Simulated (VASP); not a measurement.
# Co (R-3m) in VASP: a series of runs, part 2 of 2

VASP 6.6.1. The steps go on from the part before.

### 3 Single point, PBEsol, collinear spin, typed start

This run uses another cell than the first one, of 12.60 Å³/atom, 1.217 times its volume.

INCAR reads:

```
SYSTEM = Co
  ALGO = Normal
  EDIFF = 1E-7
  ENCUT = 520
  GGA = PS
  ISIF = 2
  ISMEAR = 0
  ISPIN = 2
  LASPH = .TRUE.
  LCHARG = .FALSE.
  LMAXMIX = 4
  LORBIT = 11
  LREAL = .FALSE.
  LWAVE = .FALSE.
  MAGMOM = 3 3 3
  NBANDS = 24
  NELM = 150
  PREC = Accurate
  SIGMA = 0.1
```

KPOINTS reads:

```
k-points
0
G
  9 9 9
  0 0 0
```

POSCAR reads:

```
Co
1.0
    1.3117743877      0.7573532958      6.3397233053
   -1.3117743877      0.7573532958      6.3397233053
    0.0000000000     -1.5147065918      6.3397233053
Co
3
Direct
    0.0000000000      0.0000000000      0.0000000000
    0.2222200000      0.2222200000      0.2222200000
    0.7777800000      0.7777800000      0.7777800000
```

Potentials or basis: VASP PAW PBE potentials, release 64 (Co).

Launch:

```
cat potpaw_PBE.64/Co/POTCAR > POTCAR
mpirun -np 1 vasp_std > vasp.out
```

OUTCAR:

```text
SYSTEM = Co
   EDIFF = 1E-7
   ENCUT = 520
   GGA = PS
   ISIF = 2
   ISMEAR = 0
   ISPIN = 2
   LASPH = .TRUE.
   LORBIT = 11
   LREAL = .FALSE.
   NELM = 150
   PREC = Accurate

 ion  position               nearest neighbor table
   1  0.000  0.000  0.000-   3 2.60   3 2.60   2 2.60   2 2.60   3 2.60   2 2.60
   2  0.222  0.222  0.222-   3 2.60   3 2.60   3 2.60   1 2.60   1 2.60   1 2.60
   3  0.778  0.778  0.778-   2 2.60   2 2.60   2 2.60   1 2.60   1 2.60   1 2.60

  LATTYP: Found a trigonal (rhomboedric) cell.
 ALAT       =     6.5181613701
 COS(alpha) =     0.9189975651
[... 1521 lines left out ...]
  energy-cutoff  :      520.00
  volume of cell :       37.79
      direct lattice vectors                 reciprocal lattice vectors
     1.311774388  0.757353296  6.339723305     0.381163106  0.220064622  0.052578530
    -1.311774388  0.757353296  6.339723305    -0.381163106  0.220064622  0.052578530
     0.000000000 -1.514706592  6.339723305     0.000000000 -0.440129244  0.052578530

 POSITION                                       TOTAL-FORCE (eV/Angst)
 -----------------------------------------------------------------------------------
      0.00000      0.00000      0.00000        -0.000000      0.000000      0.000000
      0.00000     -0.00000      4.22644         0.000000      0.000000     -0.020740
      0.00000     -0.00000     14.79273         0.000000     -0.000000      0.020740
 -----------------------------------------------------------------------------------
    total drift:                                0.000000     -0.000000      0.000000

  FREE ENERGIE OF THE ION-ELECTRON SYSTEM (eV)
  ---------------------------------------------------
  free  energy   TOTEN  =       -22.4218522005 eV

  energy  without entropy=      -22.4016294692  energy(sigma->0) =      -22.41174083

 total charge

# of ion       s       p       d       tot
------------------------------------------
    1        0.436   0.411   7.169   8.017
    2        0.435   0.412   7.169   8.016
    3        0.435   0.412   7.169   8.016
--------------------------------------------------
tot          1.307   1.234  21.507  24.048

 magnetization (x)

# of ion       s       p       d       tot
------------------------------------------
    1       -0.011  -0.043   1.851   1.797
    2       -0.010  -0.043   1.855   1.802
    3       -0.010  -0.043   1.855   1.802
--------------------------------------------------
tot         -0.031  -0.129   5.561   5.401
```

stdout:

```text
POSCAR found type information on POSCAR Co
 POSCAR found :  1 types and       3 ions
 scaLAPACK will be used
 -----------------------------------------------------------------------------
|                                                                             |
|                                                                             |
|     You enforced a specific xc type in the INCAR file but a different       |
|     I HOPE YOU KNOW WHAT YOU ARE DOING!                                     |
|                                                                             |
 -----------------------------------------------------------------------------

 LDA part: xc-table for (Slater+PW92), standard interpolation
 POSCAR, INCAR and KPOINTS ok, starting setup
 FFT: planning ... GRIDC
 FFT: planning ... GRID_SOFT
 FFT: planning ... GRID
 WAVECAR not read
 entering main loop
```

Run time: 13 min. Hardware: 1 thread of Intel Xeon Platinum 8375C at 2.90GHz (Ice Lake), shared host; peak memory 0.45 GiB.

What came out:

```
Free energy                                           : -22.4219 eV
Pressure                                              : -29.0 GPa
Largest force                                         : 0.021 eV/Å
Band gap on the k mesh                                : none (metal or under the smearing width)
Net moment                                            : 5.29 μB per cell
Site moments                                          : Co +1.80 μB
Valence electrons inside the program's atomic spheres : Co 8.02
```

Forces in eV/Å, atoms in the order of the input:
```
Co   0.000  0.000  0.000
Co   0.000  0.000 -0.021
Co   0.000  0.000  0.021
```

Caveat: the pressure on the cell as given is tens of GPa; the PAW data sets were made with another functional, which shifts forces and pressure a little.
